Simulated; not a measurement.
Runs of the program on TaTe. Symmetry: Pm-3m, No. 221, cubic system. The conventional cell has a = 3.617 Å, b = 3.617 Å, c = 3.617 Å, α = 90.00°, β = 90.00°, γ = 90.00°. Ta (site symmetry m-3m) has 8 Te at 3.13 Å as nearest neighbours. Te (site symmetry m-3m) is surrounded by 8 Ta at 3.13 Å. The cell was built by a generator and needn't be a form met in nature.

```csv
task,level,cell,k mesh,atoms under strain,gap on the mesh (eV),pressure (GPa),relaxed volume (Å³/atom)
relaxation of cell and atoms,RPBE+D3(BJ),relaxed,7 × 7 × 7,-,none,0.0,16.07
phonons,PBEsol,as given,5 × 5 × 5,-,none,-,-
relaxation of cell and atoms,BLYP+D4,relaxed,7 × 7 × 7,-,none,0.0,20.09
relaxation of cell and atoms,BLYP+D3(BJ),relaxed,7 × 7 × 7,-,none,0.0,19.30
relaxation of cell and atoms,PBEsol+D3(BJ),relaxed,7 × 7 × 7,-,none,0.0,18.56
relaxation of cell and atoms,PBEsol+D4,relaxed,7 × 7 × 7,-,none,0.0,(b)
elastic constants,PBEsol,as given,5 × 5 × 5,relaxed,none,(a),-
```

Alike in all rows: potentials or basis built-in PAW; no spin polarisation; cutoff (eV) 420; smearing fermi-dirac 0.05 eV.

Estimate the missing entries.

(a) -20.4; (b) 18.97.

Caveats: the PAW data sets come from PBE, with cores solved anew for the run's functional, which leaves a small shift of forces and pressure; the volume moved by over 15 % (some runs); the plane-wave basis is chosen anew once the cell has moved, so the energies of steps on either side of that aren't comparable (some runs); pairwise dispersion overbinds metals, which lowers pressure and volume (some runs); the cell is more than 3 GPa from zero pressure, which shifts response properties (some runs); elastic constants of metals need much finer meshes, so these are rough (some runs); so large a pressure means that the cell lies far from this level's equilibrium, or that cutoff or potentials fall short (some runs).

A k mesh can miss the band edges, and the runs leave out spin-orbit coupling on Ta, Te.

A gap of «none» marks a metal or a gap under the smearing width.

Runs at the PBE level aren't shown here.

Wall time of the runs: PBEsol phonon run, 3.2 s; PBEsol elastic-constant run (2 atoms), 4.1 s; BLYP+D4 cell relaxation (2 atoms), 5.8 s; PBEsol+D3(BJ) cell relaxation (2 atoms), 5.9 s; BLYP+D3(BJ) cell relaxation (2 atoms), 6.6 s; PBEsol+D4 cell relaxation (2 atoms), 7.2 s; RPBE+D3(BJ) cell relaxation (2 atoms), 8 s. They ran on 2 threads of Intel Xeon at 2.7 GHz. Launch command: `dft run input.yaml --threads 2 --pin off --max-ram 5632MiB --backend cpu --events-out ev --progress --plain --runs-dir out`. This isn't a like-for-like benchmark. The hosts were shared, so the times are rough. The program was a development build.
